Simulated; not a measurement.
Method: DFT PBE, scalar-relativistic, plane waves, PAW. Cutoff 420 eV, Γ-centred meshes of about 0.25 Å⁻¹ or finer for metals and 0.3 Å⁻¹ for insulators (2π included), Gaussian smearing. No spin polarisation.

Temperature and zero-point effects are left out.

Compare these two cells of BaTlN, each relaxed at this level.

A.

```yaml
crystal:
  lattice:
    - [3.87849, 0.00000, 0.00000]
    - [-1.93925, 3.35887, 0.00000]
    - [0.00000, 0.00000, 11.81481]
  atoms:
    - { symbol: Ba, position: [0.00000, 0.00000, 0.20690] }
    - { symbol: Ba, position: [0.00000, 0.00000, 0.70690] }
    - { symbol: Tl, position: [0.66667, 0.33333, 0.97235] }
    - { symbol: Tl, position: [0.33333, 0.66667, 0.47235] }
    - { symbol: N, position: [0.33333, 0.66667, 0.09475] }
    - { symbol: N, position: [0.66667, 0.33333, 0.59475] }
```

B.

```yaml
crystal:
  lattice:
    - [3.89794, 0.00000, 0.00000]
    - [-1.94897, 3.37572, 0.00000]
    - [0.00000, 0.00000, 5.92044]
  atoms:
    - { symbol: Ba, position: [0.33333, 0.66667, 0.30192] }
    - { symbol: Tl, position: [0.00000, 0.00000, 0.83587] }
    - { symbol: N, position: [0.66667, 0.33333, 0.08034] }
```

Question: Which would you expect to be lower, and how large is the difference?

Answer: A is lower, by 3 meV/atom. A has space group P6_3mc (No. 186), 25.7 Å³/atom and a gap of 0.84 eV on its mesh; B has space group P3m1 (No. 156), 26.0 Å³/atom and a gap of 0.64 eV. Counting N atoms around Ba and Tl (those within 1.25 times the shortest such distance or 1.15 times the sum of covalent radii, 1.27 where that leaves under three; the shortest distance is added where it exceeds 1.18 times the sum of covalent radii), A and B both have Ba 3, Tl 3 from 2.7 Å. Both come from trial cells of a structure search, whose lowest cell (P4/nmm, 25.6 Å³/atom) lies 50 meV/atom below the lower of the two.

Spin–orbit coupling, which can matter for Tl, is left out. Kohn–Sham gaps at this level usually fall short of measured ones. The missing spin–orbit coupling can work the other way here. With atoms moved at random, A came back. B had no clear such test and can be a saddle point. Some structure types and database cells were kept out of the candidates from the start, so a known form may be missing.

Cost: 3 of the runs behind this (PBE cell relaxation; inputs of 3 to 6 atoms) needed 17 s to 2.4 min of wall time each, on one thread of Intel Xeon 6975P-C (Granite Rapids). Launch command: `dft run input.yaml --threads 1 --pin off --max-ram 2560MiB --backend cpu --events-out ev --progress --plain --runs-dir out`. The hosts were shared, so the times are rough. The program was a development build.
